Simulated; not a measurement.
**(111) slab of diamond Si, 16.5 Å thick as cut, ended by OH**

PAW, plane waves, no spin–orbit coupling unless named; atoms relaxed with PBEsol, the curve by HSE06. The curve holds the local part of the PAW potentials, so its shape inside matter depends on the files.

```yaml
crystal:
  lattice:
    - [2.71639, -2.71639, 0.00000]
    - [0.00000, 2.71639, -2.71639]
    - [18.45631, 18.45631, 18.45631]
  atoms:
    - { symbol: Si, position: [0.01605, 0.00600, 0.75708] }
    - { symbol: Si, position: [0.00269, 0.99930, 0.46331] }
    - { symbol: Si, position: [0.98975, 0.99264, 0.24310] }
    - { symbol: Si, position: [0.00305, 0.99959, 0.53687] }
    - { symbol: Si, position: [0.32503, 0.66027, 0.26727] }
    - { symbol: Si, position: [0.33641, 0.66626, 0.56133] }
    - { symbol: Si, position: [0.33652, 0.66617, 0.34088] }
    - { symbol: Si, position: [0.33580, 0.66620, 0.63488] }
    - { symbol: Si, position: [0.66992, 0.33287, 0.36531] }
    - { symbol: Si, position: [0.66919, 0.33290, 0.65931] }
    - { symbol: Si, position: [0.66935, 0.33263, 0.43885] }
    - { symbol: Si, position: [0.68076, 0.33836, 0.73292] }
    - { symbol: O, position: [0.05131, 0.02246, 0.80947] }
    - { symbol: O, position: [0.95471, 0.97481, 0.19071] }
    - { symbol: H, position: [0.79322, 0.89434, 0.82388] }
    - { symbol: H, position: [0.21298, 0.10343, 0.17635] }
```

Planar mean of the electrostatic potential energy along the normal, from the vacuum level:

z (Å), v (eV) and a bar:
```
     0.00       0.00 ##############################
     0.30       0.00 ##############################
     0.74       0.00 ##############################
     1.04       0.00 ##############################
     1.33       0.00 ##############################
     1.63       0.00 ##############################
     2.07       0.00 ##############################
     2.37       0.00 ##############################
     2.66       0.00 ##############################
     3.11       0.00 ##############################
     3.40       0.00 ##############################
     3.70       0.00 ##############################
     4.00      -0.01 ##############################
     4.44      -0.04 ##############################
     4.74      -0.13 ##############################
     5.03      -0.40 #############################
     5.48      -2.70 #########################
     5.77      -5.24 ####################
     6.07      -5.54 ####################
     6.36      -4.64 #####################
     6.81      -2.98 ########################
     7.10      -5.77 ###################
     7.40     -10.19 ###########
     7.84     -14.70 ###
     8.14     -15.96 
     8.44     -14.84 ##
     8.73     -12.23 #######
     9.18      -6.10 ###################
     9.47      -3.16 ########################
     9.77      -2.50 #########################
    10.21      -5.41 ####################
    10.51      -9.74 ############
    10.80     -13.29 #####
    11.10     -15.55 #
    11.54     -15.12 ##
    11.84     -12.59 ######
    12.14      -8.71 ##############
    12.58      -3.30 ########################
    12.88      -2.47 #########################
    13.17      -3.61 #######################
    13.47      -7.14 #################
    13.91     -13.03 ######
    14.21     -15.39 #
    14.50     -15.95 
    14.95     -12.84 ######
    15.24      -9.07 #############
    15.54      -4.84 #####################
    15.98      -2.46 #########################
    16.28      -3.42 ########################
    16.58      -6.76 #################
    16.87     -11.06 #########
    17.32     -15.23 ##
    17.61     -16.00 
    17.91     -14.38 ###
    18.35      -9.45 ############
    18.65      -5.15 ####################
    18.94      -2.81 #########################
    19.24      -2.63 #########################
    19.68      -6.40 ##################
    19.98     -10.74 ##########
    20.28     -13.93 ####
    20.72     -16.05 
    21.02     -14.59 ###
    21.31     -11.79 ########
    21.61      -7.62 ################
    22.05      -2.94 #########################
    22.35      -2.57 #########################
    22.64      -4.23 ######################
    23.09     -10.33 ###########
    23.38     -13.60 #####
    23.68     -15.67 #
    23.98     -15.62 #
    24.42     -12.15 #######
    24.72      -8.08 ###############
    25.01      -4.05 ######################
    25.46      -3.79 #######################
    25.75      -5.27 ####################
    26.05      -5.55 ####################
    26.34      -4.36 ######################
    26.79      -0.73 #############################
    27.08      -0.24 ##############################
    27.38      -0.08 ##############################
    27.82      -0.02 ##############################
    28.12      -0.01 ##############################
    28.42       0.00 ##############################
    28.71       0.00 ##############################
    29.16       0.00 ##############################
    29.45       0.00 ##############################
    29.75       0.00 ##############################
    30.19       0.00 ##############################
    30.49       0.00 ##############################
    30.78       0.00 ##############################
    31.08       0.00 ##############################
    31.52       0.00 ##############################
    31.82       0.00 ##############################
```

(1) How far below the vacuum level do the top filled and the lowest empty level lie, by each functional?

Answers

(1) PBEsol: 4.22 and 3.64 eV (gap 0.57 eV, a 6×6×1 mesh); HSE06: 4.76 and 3.43 eV (gap 1.33 eV, a 4×4×1 mesh); r²SCAN: 4.39 and 3.50 eV (gap 0.90 eV, a 4×4×1 mesh). Either level can be a surface state and not a band edge of the crystal.
